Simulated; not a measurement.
Input and command of a calculation (plane waves; scalar-relativistic PAW potentials unless the input names others):

```yaml
crystal:
  lattice:
    - [2.4884022527, 0.0, 0.0]
    - [-1.2442011263, 2.1550195657, 0.0]
    - [0.0, 0.0, 6.1000971106]
  atoms:
    - { symbol: Co, position: [0.0, 0.0, 0.0], spin: 1.84 }
    - { symbol: Co, position: [0.3333333333, 0.6666666667, 0.3333333333], spin: 1.84 }
    - { symbol: Co, position: [0.6666666667, 0.3333333333, 0.6666666667], spin: 1.84 }
basis:
  ecutwfc: 420
kpoints:
  mp_grid: { grid: [18, 18, 7] }
  KSPACING: 0.3
hamiltonian:
  xc: pbe
scf:
  occupations: { method: gaussian, width: 0.1 }
  max_iter: 60
output:
  forces: true
  eigenvalues: true
  stress: true
magnetization:
  spin_polarized: true
```

```bash
dft run input.yaml --threads 2 --pin off --max-ram 4096MiB --backend cpu --events-out ev --progress --plain --runs-dir out
```

Problem. What is wrong with this input?

Solution. The program refuses it, because of a keyword of another program (kpoints.KSPACING: not typed → 0.3). Without that key it is accepted.

Abridged log:
```
Error: YAML parse error: error: line 14 column 3: unknown field `KSPACING`, expected one of mp_grid, list, band_path, initial_grid, further_shifts
  --> <input>:14:3
   |
12 | kpoints:
13 |   mp_grid: { grid: [18, 18, 7] }
14 |   KSPACING: 0.3
   |   ^ unknown field `KSPACING`, expected one of mp_grid, list, band_path, initial_grid, further_shifts
15 | hamiltonian:
16 |   xc: pbe
   |
```